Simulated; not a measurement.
Level of theory: DFT PBE, scalar-relativistic, plane waves, PAW, and for the lanthanide a 4f-in-core norm-conserving potential. Several structures of HoNbTe₃ were relaxed, and the powder pattern of one of them was computed from 10° to 70° in 2θ (λ = 1.5406 Å; lines under 1 % are left out).

Cu Kα1 powder pattern (kinematic, no thermal factors).
2θ (°) (relative intensity): 16.35 (5), 23.20 (23), 28.52 (95), 33.04 (100), 37.08 (2), 40.77 (11), 47.43 (72), 53.44 (5), 56.28 (42), 59.02 (25), 64.29 (6), 69.33 (11)

Question: Which structure gives it?
A.

Space group P6_3/mmc (No. 194). a = 7.743 Å, b = 7.743 Å, c = 5.499 Å, α = 90.00°, β = 90.00°, γ = 120.00°
```json
{"atom": "Ho", "site": "2d", "symmetry": "-6m2", "x": "0.3333", "y": "0.6667", "z": "0.7500"}
{"atom": "Nb", "site": "2a", "symmetry": "-3m.", "x": "0.0000", "y": "0.0000", "z": "0.0000"}
{"atom": "Te", "site": "6h", "symmetry": "mm2", "x": "0.1862", "y": "0.3724", "z": "0.2500"}
```

B.

Space group P4/mmm (No. 123). a = 3.922 Å, b = 3.922 Å, c = 9.591 Å, α = 90.00°, β = 90.00°, γ = 90.00°
| atom | site | symmetry | x | y | z |
| --- | --- | --- | --- | --- | --- |
| Ho | 1c | 4/mmm | 0.5000 | 0.5000 | 0.0000 |
| Nb | 1b | 4/mmm | 0.0000 | 0.0000 | 0.5000 |
| Te | 2h | 4mm | 0.5000 | 0.5000 | 0.3321 |
| Te | 1a | 4/mmm | 0.0000 | 0.0000 | 0.0000 |

C.

Space group Pm-3m (No. 221). a = 5.417 Å, b = 5.417 Å, c = 5.417 Å, α = 90.00°, β = 90.00°, γ = 90.00°
```csv
atom,site,symmetry,x,y,z
Ho,1b,m-3m,0.5000,0.5000,0.5000
Nb,1a,m-3m,0.0000,0.0000,0.0000
Te,3d,4/mm.m,0.0000,0.5000,0.0000
```

Answer: C. Its strongest line, at 2θ = 33.04°, has d = λ/(2 sin θ) = 2.709 Å and is the (2 0 0) reflection of the conventional Pm-3m cell with a = 5.417 Å. The others have their strongest lines at 31.2° (A); 32.3° (B).

The cells needn't be stable.

The lanthanide is trivalent by construction, without f bands, f moments or other valences.
